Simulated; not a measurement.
## Band gap by rung: wurtzite alloy of ZnO and MgO (13 of 48 Zn sites exchanged), 96 atoms

Calculated with an electronic-structure code (PAW, plane waves). The quasirandom cell (share of MgO: 0.271) was relaxed with PBEsol at the single k point (¼, ¼, ¼) without its symmetry partners (cell lengths and atoms (angles held); 11 s on NVIDIA GB300): a = 9.728 Å, b = 11.231 Å, c = 10.375 Å, α = 90.00°, β = 90.00°, γ = 90.00°. Gaps are single points on those atoms at Γ of the supercell, for fixed nuclei.

Measured:

- Zn0.73Mg0.27O: 3.8 eV, temperature not stated; band gap of film, x = 0.27 (Electrical barriers and their elimination by tuning (Zn,Mg)O composition in Cu(In,Ga)S2: Systematic approach to achieve over 14% power conversion efficiency, 2022)

Estimate the gaps by PBE, r²SCAN, HSE06, HSE06 with spin–orbit coupling, their order, and how far each misses.

By rung:

```tsv
level of theory	gap (eV)	less 3.80 eV measured	wall time, shared host
PBE	1.41	-2.39	4.2 s on NVIDIA GB300
r²SCAN	1.87	-1.93	7.4 s on NVIDIA GB300
HSE06	3.17	-0.63	47 s on NVIDIA GB300
HSE06 with spin–orbit coupling	3.16	-0.64	7.9 min on NVIDIA GB300
```

HSE06: nearest, off by 0.63 eV.

Only the rung that names it holds spin–orbit coupling. Temperature, zero-point motion and excitons are missing from all rungs, the cell holds one arrangement of the atoms, and its composition can differ a little from the sample's, whose structure and strain the source doesn't always state; a miss isn't the functional's alone.
